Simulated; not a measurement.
`[F][Zn][Br]` + `CC(C)(C)O` → `CC(C)(C)[O][Zn][F]` + HBr  (ligand exchange at a Zn–Br bond)

Program: an electronic-structure code. Geometries: PBE0-D4/def2-TZVP. ΔE: electronic, gas phase. CBS: MP2 limit from def2 TZ/QZ plus the TZ coupled-cluster correction, frozen cores. Functionals use def2-TZVPP. For Br outer-core shells are correlated without core-valence functions, which leaves a few kJ/mol of doubt a bond. Scalar relativity is left out up to krypton. One conformer a species, not always the lowest.

| species | B2PLYP energy (Eh) |
| --- | --- |
| `[F][Zn][Br]` | -4452.81786 |
| `CC(C)(C)O` | -233.56439 |
| `CC(C)(C)[O][Zn][F]` | -2111.96694 |
| HBr | -2574.37376 |

(1) Work out ΔE.

Largest T1 diagnostic among the species: 0.015.

Answers

(1) ΔE = (-2111.96694) + (-2574.37376) − (-4452.81786) − (-233.56439) = 0.04155 Eh = +1.13 eV. CCSD(T)/CBS gives +1.17 eV.

Leaving LDA and LC-ωPBE aside and taking each functional with its dispersion term where it has one, the values, not all of them listed here, spread over 0.28 eV, from BLYP-D4 to BHLYP-D4. LDA lies −0.10 eV from PBE without D4. In def2-TZVPP, CCSD(T) changes the Hartree–Fock value by −0.43 eV (the triples alone add −0.06 eV) and MP2 by −0.44 eV.

Wall times of runs on species here: CCSD(T)/def2-TZVPP single point (2 runs), 0.89 s to 17 min each. They ran on 2 to 4 threads of AMD EPYC 7R13 or Arm Neoverse V1. Shared hosts; development build.
